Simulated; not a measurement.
# RaCl2: the cost of one run

Computed with an electronic-structure code (DFT PBE+D3(BJ), scalar-relativistic, plane waves, PAW, unless a step's input says otherwise).

2 further runs of the same task are left out: 1 that didn't finish, 1 set aside as unsound or not needed.

## 1. The starting structure

It takes space group P-3m1 (No. 164, trigonal). The conventional cell has a = 4.919 Å, b = 4.919 Å, c = 23.107 Å, α = 90.00°, β = 90.00°, γ = 120.00°. Cl (site symmetry 3m) is surrounded by 3 Ra at 3.16 Å. Ra (site symmetry 3m) is surrounded by 6 Cl at 3.16 Å.

Structure file:

```xyz
6
Lattice="4.9187 0.0000 0.0000 -2.4594 4.2598 0.0000 0.0000 0.0000 23.1073" Properties=species:S:1:pos:R:3 pbc="T T T"
Cl    2.4594    1.4199    7.5000
Ra    0.0000    0.0000    8.8862
Cl    0.0000    2.8398   10.2724
Cl    2.4594    1.4199   12.8349
Ra    0.0000    0.0000   14.2211
Cl    0.0000    2.8398   15.6073
```

Miller indices refer to the conventional cell of the relaxed bulk, P-3m1 (No. 164): a = 4.919 Å, b = 4.919 Å, c = 5.335 Å, α = 90.00°, β = 90.00°, γ = 120.00°.

As cut, it was a (001) slab, 8.1 Å thick as cut, with 15 Å of vacuum; its outer planes are Cl (top) and Cl (bottom); it was relaxed in an earlier run.

## 2. Scalar-relativistic bands

The cell repeats along c, and a dipole correction in the vacuum removes the field between the copies.

File input.yaml:

```yaml
crystal:
  lattice:
    - [4.9187470583, 0.0, 0.0]
    - [-2.4593735292, 4.2597599073, 0.0]
    - [0.0, 0.0, 23.1073165163]
  atoms:
    - { symbol: Cl, position: [0.6666666667, 0.3333333333, 0.3245725221] }
    - { symbol: Ra, position: [0.0, 0.0, 0.3845625066] }
    - { symbol: Cl, position: [0.3333333333, 0.6666666667, 0.4445524911] }
    - { symbol: Cl, position: [0.6666666667, 0.3333333333, 0.5554475089] }
    - { symbol: Ra, position: [0.0, 0.0, 0.6154374934] }
    - { symbol: Cl, position: [0.3333333333, 0.6666666667, 0.6754274779] }
basis:
  ecutwfc: 600
  ecutrho_ratio: 5
kpoints:
  mp_grid: { grid: [6, 6, 1] }
  band_path:
    path:
      - [0.5, 0, 0]
      - [0, 0, 0]
      - [0.3333333333333, 0.3333333333333, 0]
      - [0.5, 0, 0]
    npoints: 12
hamiltonian:
  xc: pbe
  dispersion: d3bj
scf:
  occupations: { method: gaussian, width: 0.05 }
  n_extra_bands: 18
output:
  forces: true
  eigenvalues: true
  populations: true
  fatbands: true
efield:
  axis: 3
  dipole_correction: true
  ramp_width: 0.04
```

Command:

```
> dft run input.yaml --threads 2 --pin off --max-ram 5632MiB --backend cpu --events-out ev --progress --plain --runs-dir out
```

What time and memory should one allow on 2 threads of Arm Neoverse V2, shared host?

About 1.9 min, with a peak of 2.1 GiB.
